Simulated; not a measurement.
Below is a relaxed structure of Nb2Te2S. The cell was found from a structure generator's guess, not taken from experiment.

Level of theory: DFT PBE, scalar-relativistic, plane waves, PAW. Cutoff 420 eV, Γ-centred mesh, Gaussian smearing, no spin polarisation.

```yaml
crystal:
  lattice:
    - [4.38507, 0.00000, 0.00000]
    - [-2.19254, 3.79758, 0.00000]
    - [0.00000, 0.00000, 8.20376]
  atoms:
    - { symbol: Nb, position: [0.33333, 0.66667, 0.08623] }
    - { symbol: Nb, position: [0.66667, 0.33333, 0.91377] }
    - { symbol: Te, position: [0.33333, 0.66667, 0.73678] }
    - { symbol: Te, position: [0.66667, 0.33333, 0.26322] }
    - { symbol: S, position: [0.00000, 0.00000, 0.00000] }
```

The zero of energy is the elements' standard structures at the same level; no fitted shifts are applied.

Question: Find its symmetry and describe it.

Answer: P-3m1 (No. 164). Conventional cell: a = 4.385 Å, c = 8.204 Å. Nb has 3 S at 2.63 Å, 4 Te at 2.87–2.92 Å and 3 Nb at 2.90 Å; Te has 4 Nb at 2.87–2.92 Å and 3 S at 3.33 Å; S is surrounded by 6 Nb at 2.63 Å and 6 Te at 3.33 Å.

Question: How far does it lie from the elements in energy?

Answer: −0.62 eV/atom. It lies below the elements, which doesn't yet make it stable against other compounds or structures.

Question: Is it a metal?

Answer: There is no gap on the 12×12×6 mesh, but valence and conduction bands overlap by only 0.06 eV, so at this level it is a semimetal.

The last run used a 12×12×6 mesh (in the run's order of axes) for its 5-atom cell and Gaussian smearing of 0.10 eV. No dispersion correction is applied, so the spacing and binding between layers, chains or molecules are poorly described. These runs have no spin–orbit coupling, which can matter for Te. The zero gap may come from the functional, which often closes small gaps, or the cell may be a true semimetal. The reference forms of S and Te are held partly by dispersion forces, which this level lacks. A later test with randomly moved atoms came back to the same energy, though modes that don't fit the test's cell weren't probed.

Wall times with 5 atoms in the input, where recorded: PBE single point (2 runs), 2.4 to 4.5 s each; PBE cell relaxation, 34 s. They ran on one thread of Intel Xeon 6975P-C (Granite Rapids). Launch command: `dft run input.yaml --threads 1 --pin off --max-ram 3072MiB --backend cpu --events-out ev --progress --plain --runs-dir out`. This isn't a like-for-like benchmark. The hosts were shared, and the program was a development build.
